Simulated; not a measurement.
All numbers below come from an electronic-structure code, DFT PBE, scalar-relativistic, plane waves, PAW. All cells share a 420 eV cutoff and Γ-centred k meshes spaced about 0.3 Å⁻¹ or finer (0.25 for metals, 2π included). Collinear spin where magnetic atoms keep a moment.

All energies are static (0 K, no zero-point motion).

Compare these two cells of Ba₄Nb, each relaxed at this level.

A. (ferromagnetic moments up to 1.5 μB)

```yaml
crystal:
  lattice:
    - [5.28903, -6.19077, 0.00000]
    - [5.28903, 6.19077, 0.00000]
    - [0.00000, 0.00000, 4.08993]
  atoms:
    - { symbol: Ba, position: [0.78893, 0.21107, 0.50000] }
    - { symbol: Ba, position: [0.21107, 0.78893, 0.50000] }
    - { symbol: Ba, position: [0.29543, 0.29543, 0.00000] }
    - { symbol: Ba, position: [0.70457, 0.70457, 0.00000] }
    - { symbol: Nb, position: [0.00000, 0.00000, 0.00000] }
```

B. (ferromagnetic moments up to 1.3 μB)

```yaml
crystal:
  lattice:
    - [-3.19867, 3.19867, 6.19929]
    - [3.19867, -3.19867, 6.19929]
    - [3.19867, 3.19867, -6.19929]
  atoms:
    - { symbol: Ba, position: [0.25913, 0.25913, 0.00000] }
    - { symbol: Ba, position: [0.74087, 0.74087, 0.00000] }
    - { symbol: Ba, position: [0.50000, 0.00000, 0.50000] }
    - { symbol: Ba, position: [0.00000, 0.50000, 0.50000] }
    - { symbol: Nb, position: [0.00000, 0.00000, 0.00000] }
```

**Question.** Which would you expect to be lower, and how large is the difference?

**Answer.** B is lower, by 29 meV/atom. A has space group Cmmm (No. 65), 53.6 Å³/atom and no gap on its mesh; B has space group I4/mmm (No. 139), 50.7 Å³/atom and no gap. Counting all near atoms (those within 1.25 times the shortest distance at each site; a plus sign parts nearer from farther groups; a slash parts the counts of unlike sites), A has Ba 1/2+2, Nb 6 and B has Ba 1/2, Nb 6. The denser one is the lower, and pressure would at first widen the difference. Even the lower one lies +0.61 eV/atom against the reference forms of the elements (uncorrected), so neither is stable at this level. Both come from trial cells of a structure search.

The k mesh leaves some 4 meV/atom of noise in the energy of each metallic cell. Another magnetic order may lie lower. Cells relaxed within their symmetry can be saddle points.

Wall times, where recorded: PBE cell relaxation (2 runs, 5 atoms), 6.7 to 7.7 min each on one thread; PBE phonon run, 10 min on 3 threads. They ran on Intel Xeon Platinum 8259CL (Skylake/Cascade Lake). Launch command of the longest: `dft run input.yaml --threads 3 --pin off --max-ram 7680MiB --backend cpu --events-out ev --progress --plain --runs-dir out`. This isn't a like-for-like benchmark. The hosts were shared, and the program was a development build.
